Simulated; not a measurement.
Is this Cr3Si8Mo structure stable?

The cell was found from a structure generator's guess, not taken from experiment.

Computed with an electronic-structure code, DFT PBE, scalar-relativistic, plane waves, PAW. Settings of the last relaxation (12-atom cell): 420 eV, 8×8×12 k points, Gaussian smearing of 0.10 eV, no spin polarisation.

```
Cr Si Mo
1.0
     3.11656   -7.62634    0.00000
     3.11656    7.62634    0.00000
     0.00000    0.00000    3.12297
Cr Si Mo
3 8 1
Direct
  0.00000 0.50000 0.50000
  0.50000 0.00000 0.50000
  0.50000 0.50000 0.00000
  0.82991 0.17009 0.00000
  0.82557 0.65829 0.50000
  0.34171 0.17443 0.50000
  0.33010 0.66990 0.00000
  0.66990 0.33010 0.00000
  0.65829 0.82557 0.50000
  0.17443 0.34171 0.50000
  0.17009 0.82991 0.00000
  0.00000 0.00000 0.00000
```

Energies over the elements count from the elements' standard structures at the same level, with no fitted energy shifts.

**Question.** These tests were run: energy against the elements; phonons on a 1×1×2 q mesh; elastic tensor. What do they show?

**Answer.**

```csv
test,result
energy against the elements,−0.39 eV/atom
phonons on a 1×1×2 q mesh,no imaginary mode on the mesh
elastic tensor,least eigenvalue 178 GPa
```

It fails none of these tests. Whether a mixture of other phases lies lower isn't tested here.

Trial moments died out on the coarse mesh, so the last step has no spin; another magnetic start might hold. The run for the phonons used an 8×8×12 k mesh and Fermi–Dirac smearing of 0.15 eV. The run for the elastic tensor used an 8×8×12 k mesh and Fermi–Dirac smearing of 0.15 eV.

Wall-clock times, where recorded: PBE single point (12 atoms), 21 s; PBE cell relaxation (2 runs, 12 atoms), 62 to 66 s each; PBE elastic-constant run (12 atoms), 27 min; PBE phonon run, 30 min. They ran on 4 threads of Arm Neoverse V2. Launch command: `dft run input.yaml --threads 4 --pin off --max-ram 8192MiB --backend cpu --events-out ev --progress --plain --runs-dir out`. Each time covers all that its run computed. The hosts were shared, so the times are rough. The program was a development build.
